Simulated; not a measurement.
Structure: GaBSb2, ordered on the zincblende lattice (P-4m2) with 8 atoms a cell, at its r2SCAN minimum. Space group P-4m2 (No. 115), tetragonal; a = 4.001 Å, c = 11.536 Å in the conventional setting, 23.09 Å³ an atom. Around B lie 4 Sb at 2.36 Å; around Sb lie 4 B at 2.36 Å; around Sb lie 2 B at 2.36 Å and 2 Ga at 2.59 Å; around Ga lie 4 Sb at 2.58–2.59 Å; around Sb lie 4 Ga at 2.58 Å.

```yaml
crystal:
  lattice:
    - [4.00144, 0.00000, 0.00000]
    - [0.00000, 4.00144, 0.00000]
    - [0.00000, 0.00000, 11.53564]
  atoms:
    - { symbol: B, position: [0.50000, 0.00000, 0.89210] }
    - { symbol: Sb, position: [0.50000, 0.50000, 0.00000] }
    - { symbol: B, position: [0.00000, 0.50000, 0.10790] }
    - { symbol: Sb, position: [0.00000, 0.00000, 0.21701] }
    - { symbol: Ga, position: [0.50000, 0.00000, 0.35923] }
    - { symbol: Sb, position: [0.50000, 0.50000, 0.50000] }
    - { symbol: Ga, position: [0.00000, 0.50000, 0.64077] }
    - { symbol: Sb, position: [0.00000, 0.00000, 0.78299] }
```

3 runs of the program on this cell differ in the functional (and in the settings that go with it). Levels are in eV from each run's valence top; v1 is the last filled band, c1 the first empty one.

Run A, mean stress 0.0 GPa (compression positive):
```
point     v5     v3     v1    c1    c2    c3
    Γ  -1.89  -0.46   0.00  0.26  0.27  0.98
    X  -2.58  -1.82  -0.90  0.47  0.52  2.12
    M  -4.28  -3.52  -3.48  0.56  0.56  1.04
    Z  -2.09  -1.40  -0.51  0.19  0.32  1.37
    R  -2.83  -2.57  -0.91  1.13  1.21  1.95
    A  -4.12  -3.84  -3.65  1.35  1.35  1.77
```

Run B, mean stress +1.7 GPa (compression positive):
```
point     v5     v3     v1    c1    c2    c3
    Γ  -1.79  -0.46   0.00  0.11  0.14  0.70
    X  -2.47  -1.74  -0.84  0.27  0.31  1.86
    M  -4.10  -3.35  -3.31  0.39  0.39  0.83
    Z  -2.12  -1.34  -0.47  0.06  0.17  1.18
    R  -2.74  -2.47  -0.85  0.95  1.02  1.67
    A  -3.94  -3.66  -3.49  1.14  1.14  1.54
```

Run C, mean stress -0.3 GPa (compression positive):
```
point     v5     v3     v1    c1    c2    c3
    Γ  -1.95  -0.42   0.00  0.62  0.69  1.44
    X  -2.64  -1.84  -0.92  0.89  0.94  2.60
    M  -4.44  -3.64  -3.58  0.90  0.90  1.35
    Z  -2.08  -1.43  -0.49  0.57  0.72  1.84
    R  -2.89  -2.64  -0.92  1.60  1.69  2.37
    A  -4.26  -3.97  -3.75  1.73  1.73  2.09
```

**Question.** Match the runs to PBE, r2SCAN, HSE06.

**Answer.** A is r2SCAN, B is PBE, C is HSE06. In order of the gap: PBE 0.06, r2SCAN 0.19, HSE06 0.57 eV. The stress vanishes for r2SCAN, which relaxed the cell.

All values are calculated for a non-magnetic cell, which may be hypothetical.

Spin-orbit coupling is left out, which matters wherever the heavy atoms make up the band edges.

The program warns that its thresholds are loose for a hybrid's stress.

Gaps or overlaps of about a tenth of an eV are at the limit of these meshes: between the points read a gap can be smaller or closed.

The meshes of the hybrids are coarse, so their gaps aren't converged to the digits shown.

Wall times with 8 atoms in the input: r2SCAN single point, 12 s; PBE band structure, 21 s; PBE relaxation, 40 s; r2SCAN relaxation, 42 s; HSE06 single point, 2.3 min. They ran on 4 threads of Arm Neoverse V1. Launch command: `dft run input.yaml --threads 4 --pin off --max-ram 6451MiB --backend cpu --events-out ev --progress --plain --runs-dir out`. The times give a sense of scale, and aren't a controlled comparison. The hosts were shared, and the program was a development build.
